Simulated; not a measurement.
**Polymorphs of Mg3ZnTe**

The calculation used DFT PBE, scalar-relativistic, plane waves, PAW. All cells share a 420 eV cutoff and Γ-centred k meshes spaced at most about 0.3 Å⁻¹ (about 0.25 or finer for metals, 2π included). No spin polarisation.

Formation energies are uncorrected and refer to the elements' standard structures at the same level.

Temperature and zero-point effects are left out. Only the structures computed here compete, so a lower one can exist. Spin–orbit coupling, which can matter for Te, is left out. The reference form of Te is held partly by dispersion forces, which this level lacks.

Invented guesses were relaxed alike, and ends that match in structure were merged. ΔE counts from the first row. Coordination counts Mg or Zn atoms around Te (for each partner element, those within 1.25 times its shortest distance or 1.15 times the sum of covalent radii, where it is the nearest in units of that sum or under 1.3; the shortest distance is added where it exceeds 1.18 times the sum of covalent radii). The ends were matched against large subsets of the Crystallography Open Database and the Materials Project, so a missing match doesn't prove that a structure is unreported.

| # | reached from | type and space group | atoms | Å³/atom | coordination | ΔE (meV/atom) | gap on mesh (eV) | in databases |
| --- | --- | --- | --- | --- | --- | --- | --- | --- |
| 1 | RbCuBr3 type (Pm-3m) | antiperovskite, Pm-3m (No. 221) | 5 | 25.8 | Te 12 from 3.6 Å | 0 | 0.00 | no match |
| 2 | random cell | P4/mmm (No. 123) | 5 | 36.7 | Te 4 | 267 | 0.00 | no match |
| 3 | random cell | P6/mmm (No. 191) | 5 | 36.8 | Te 8 | 280 | 0.00 | no match |
| 4 | Mn3IrN type (Pm-3m) | antiperovskite, Pm-3m (No. 221) | 5 | 33.6 | Te 6 | 407 | 0.00 | no match |

The lowest: Space group Pm-3m (No. 221), cubic, a = 5.054 Å. Mg is surrounded by 2 Zn at 2.53 Å, 4 Te at 3.57 Å and 8 Mg at 3.57 Å; Zn has 6 Mg at 2.53 Å; around Te lie 12 Mg at 3.57 Å. Its energy over the elements is +0.03 eV/atom. The formation energy is too near zero to say whether this cell lies below the elements. An observed structure of this formula, if there is one, may be missing.

```yaml
crystal:
  lattice:
    - [5.05366, 0.00000, 0.00000]
    - [0.00000, 5.05366, 0.00000]
    - [0.00000, 0.00000, 5.05366]
  atoms:
    - { symbol: Mg, position: [0.50000, 0.00000, 0.00000] }
    - { symbol: Mg, position: [0.00000, 0.50000, 0.00000] }
    - { symbol: Mg, position: [0.00000, 0.00000, 0.50000] }
    - { symbol: Zn, position: [0.00000, 0.00000, 0.00000] }
    - { symbol: Te, position: [0.50000, 0.50000, 0.50000] }
```

The second: Space group P4/mmm (No. 123), tetragonal, a = 5.887 Å, c = 5.291 Å. Around Mg on a site of symmetry mmm lie 2 Mg at 2.94 Å and 2 Te at 2.94 Å; Mg on a site of symmetry 4/mmm is surrounded by 2 Zn at 2.65 Å and 4 Mg at 2.94 Å; Zn has 2 Mg at 2.65 Å; Te has 4 Mg at 2.94 Å. Counting Mg or Zn atoms around Te, the first has Te 12 from 3.6 Å and the second has Te 4. Cells relaxed within their symmetry can be saddle points.

```yaml
crystal:
  lattice:
    - [5.88655, 0.00000, 0.00000]
    - [0.00000, 5.88655, 0.00000]
    - [0.00000, 0.00000, 5.29076]
  atoms:
    - { symbol: Mg, position: [0.00000, 0.50000, 0.00000] }
    - { symbol: Mg, position: [0.50000, 0.00000, 0.00000] }
    - { symbol: Mg, position: [0.00000, 0.00000, 0.00000] }
    - { symbol: Zn, position: [0.00000, 0.00000, 0.50000] }
    - { symbol: Te, position: [0.50000, 0.50000, 0.00000] }
```

Some structure types and database cells were kept out of the candidates from the start, so a known form may be missing.
